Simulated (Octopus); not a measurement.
Write the native input for Octopus 16.4 that does the following.

```yaml
Task: single point
Functional: PBE
Potentials_or_basis: pseudodojo_pbe (PseudoDojo 0.5, PBE)
Grid_spacing: 0.125 × 0.125 × 0.122 Å
k_mesh: 10 × 10 × 9
Occupations: fermi-dirac, width 0.05 eV
Spin: no spin polarisation
Eigensolver: chebyshev_filter
k-point_symmetries_used: yes
ConvRelDens: 3e-07
ExtraStates: 8
DerivativesOrder: 8
```

ZrN:

```
Zr N
1.0
     3.13664    0.00000    0.00000
    -1.56832    2.71641    0.00000
     0.00000    0.00000    2.91869
Zr N
1 1
Cartesian
  1.5683 0.9055 0.0000
  0.0000 1.8109 1.4593
```

The cell was built by a generator and needn't be a form met in nature.

One way to write it, as run:

inp

```
CalculationMode = gs
UnitsOutput = eV_Angstrom
PeriodicDimensions = 3
ExperimentalFeatures = yes
PseudopotentialSet = pseudodojo_pbe
%LatticeParameters
 1*angstrom | 1*angstrom | 1*angstrom
%
%LatticeVectors
 3.13664 | 0 | 0
 -1.56832 | 2.71641 | 0
 0 | 0 | 2.91869
%
%ReducedCoordinates
 "Zr" | 0.66667 | 0.33333 | 0
 "N" | 0.33333 | 0.66667 | 0.5
%
%Spacing
 0.12546560*angstrom | 0.12546560*angstrom | 0.12161208*angstrom
%
DerivativesOrder = 8
%KPointsGrid
 10 | 10 | 9
%
KPointsUseSymmetries = yes
XCFunctional = gga_x_pbe + gga_c_pbe
SmearingFunction = fermi_dirac
Smearing = 0.05*eV
ExtraStates = 8
Eigensolver = chebyshev_filter
ConvRelDens = 3e-7
MaximumIter = 120
%Output
 density | cube
 elf | cube
 potential | cube
%
```

Potentials or basis: pseudodojo_pbe (PseudoDojo 0.5, PBE).

Run with:

```bash
$ OMP_NUM_THREADS=1 octopus > out.log
```

Results of the run:

| Property | Result |
| --- | --- |
| Band gap on the k mesh | none (metal or under the smearing width) |

It took 12 min on 1 thread of Arm Neoverse V1 (shared host), peak memory 2.2 GiB.
